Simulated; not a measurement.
input.yaml

```yaml
crystal:
  lattice:
    - [3.8231241116, 0.0, 0.0]
    - [-1.9115620558, 3.3109226025, 0.0]
    - [0.0, 0.0, 2.4023874207]
  atoms:
    - { symbol: Fe, position: [0.0, 0.0, 0.0] }
    - { symbol: Fe, position: [0.3333333333, 0.6666666667, 0.5] }
    - { symbol: Fe, position: [0.6666666667, 0.3333333333, 0.5] }
hamiltonian:
  xc: lda
  pseudopotentials:
    kind: paw
    paw:
      Fe: "pseudopotentials/Fe.paw"
basis:
  ecutwfc: 420
  fft_grid_basis: typed
kpoints:
  mp_grid: { grid: [11, 11, 15], shift: [0, 0, 0] }
magnetization:
  spin_polarized: false
scf:
  occupations: { method: fermi_dirac, width: 0.1 }
  lower_state_search: "off"
output:
  stress: true
```

and its output:

```
Warning: the record states the generating functional pbe (its physics header spells it `PBE`), which answers neither for hamiltonian.xc's functional nor for the lda family's — results may be inconsistent (PPs are generated against a specific XC)
Engine: dft, aarch64-unknown-linux-gnu
Pseudopotentials: kind: paw
Pseudopotential: Fe, paw, valence charge 16, recommended cutoff 420 eV (normal) 
Functional definition: SPW92
  exchange = slater_x
  correlation = pw_c
Crystal: 3 atoms, lattice volume = 30.410 Å³
Basis set: ecut = 420 eV, 609 PW (Γ)
Bands: 29, of which v1, the nominal top of the filled ones, is band 24 counted from 1 (23 counted from 0)
Symmetry: 24 space group operations
Space group: P6/mmm (ITA 191), of the structure as read, at distance tolerance 3.1e-5 Å
k-points: 128 of 1815
Non-local potential: Fe, projectors of the file, l = 0: 3, l = 1: 2, l = 2: 3, l = 3: 1
PAW form: soft (Blöchl's): semilocal exchange-correlation on the pseudo side does not see the compensation charge
PAW frozen core: Fe, regenerated for the run's functional, and the local potential with it (the file was generated under x = pbe(κ = 0.804, μ = 0.2195149727645171), c = pbe(β = 0.06672455060314922))
PAW one-centre angular grid: Fe, 590 points (default); XC on 64 Gauss nodes
Initial density: superposition of atomic densities (neutral atoms: chi_scale 0, normalization atom), corrected by the library's trained network
Initial wavefunctions: pseudopotential atomic-orbital guess
Functional: x = slater, c = lda
SCF iter   1: F=—  HF=-13259.787257 eV  |F-HF|=—  |Δ(HF+E_count)|=         —  Δρ=4.14e-2  dr2=4.89e-1  ethr=1.77e-3  ⟨swp⟩=5.2  Hψ=26806  notcnv=0  defer=99
automatic band count: the SCF goes on with 34 bands, as 29 were too few: the levels above may hold too much charge
SCF iter   2: F=—  HF=-13259.770546 eV  |F-HF|=—  |Δ(HF+E_count)|=   1.67e-2  Δρ=2.79e-2  dr2=2.64e-1  ethr=1.02e-3  ⟨swp⟩=2.0  Hψ=6063  notcnv=0  defer=133
SCF iter   3: F=—  HF=-13259.761887 eV  |F-HF|=—  |Δ(HF+E_count)|=   8.66e-3  Δρ=7.36e-3  dr2=1.66e-2  ethr=5.49e-4  ⟨swp⟩=1.0  Hψ=4217  notcnv=0  defer=133
SCF iter   4: F=—  HF=-13259.760866 eV  |F-HF|=—  |Δ(HF+E_count)|=   1.02e-3  Δρ=1.03e-3  dr2=1.45e-4  ethr=3.46e-5  ⟨swp⟩=1.0  Hψ=4217  notcnv=0  defer=133
SCF iter   5: F=—  HF=-13259.760908 eV  |F-HF|=—  |Δ(HF+E_count)|=   4.22e-5  Δρ=3.29e-4  dr2=1.24e-5  ethr=3.01e-7  ⟨swp⟩=2.3  Hψ=5912  notcnv=0  defer=133
SCF iter   6: F=—  HF=-13259.760909 eV  |F-HF|=—  |Δ(HF+E_count)|=   1.08e-7  Δρ=4.76e-5  dr2=3.54e-7  ethr=2.59e-8  ⟨swp⟩=2.2  Hψ=6106  notcnv=0  defer=133
SCF iter   7: F=-13259.760908 eV  HF=-13259.760908 eV  |F-HF|=5.63e-8  |Δ(HF+E_count)|=   5.32e-8  Δρ=1.45e-5  dr2=5.46e-8  ethr=2.08e-10  ⟨swp⟩=4.5  Hψ=15250  notcnv=0
SCF 1 converged in 7 iterations: F = -13259.760908 eV  dr2 = 5.46e-8
SCF converged after 7 iterations
Free energy (F): -13259.760908 eV
Harris-Foulkes:  -13259.760908 eV  (|F-HF|=5.63e-8)
Internal energy: -13259.590065 eV  (E = F + TS)
E sigma→0 (E₀):  -13259.675487 eV
Entropy (-TS):   -0.170844 eV (-56.948 meV/atom)
Fermi energy:    20.951952 eV
--- Per-component energies (eV) ---
  E_band       = -530.183775
  E_kinetic    = 1068.691890
  E_local      = -5799.834861  (includes V_loc(G=0)·N_el)
  E_nonlocal   = 654.138531
  E_hartree    = 2447.493870
  E_xc         = -356.874051
  E_vxc        = -461.941002  (∫ρ·V_xc dr)
  E_paw        = -3910.082787  (= ΣΔE_a)
  E_vpaw       = -886.228421  (= ΣTr[D̂ρ^β])
  E_aug_tail   = 0.002737  (compensation charges beyond the density's cutoff)
  E_ewald      = -7364.330001
  E_core_change = 1.204607  (= ΣΔE_core)
  E_smearing   = -0.170844  (= −TS)
  E_closure    = -0.000000  (closes the sum)
  Σ components = -13259.760908   (vs F -13259.760908, Δ=0.00e0)
--- Stress (GPa, compression-positive) ---
      -12.112567       0.000000       0.000000
        0.000000     -12.112567       0.000000
        0.000000       0.000000     -11.477987
  P = ⅓ Tr σ = -11.9010 GPa (-119.010 kbar)
```

Timing: the run behind this (3 atoms in its input) took 4.3 s of wall time on 2 threads of Arm Neoverse V1. The host was shared, so the time is rough. The program was a development build.
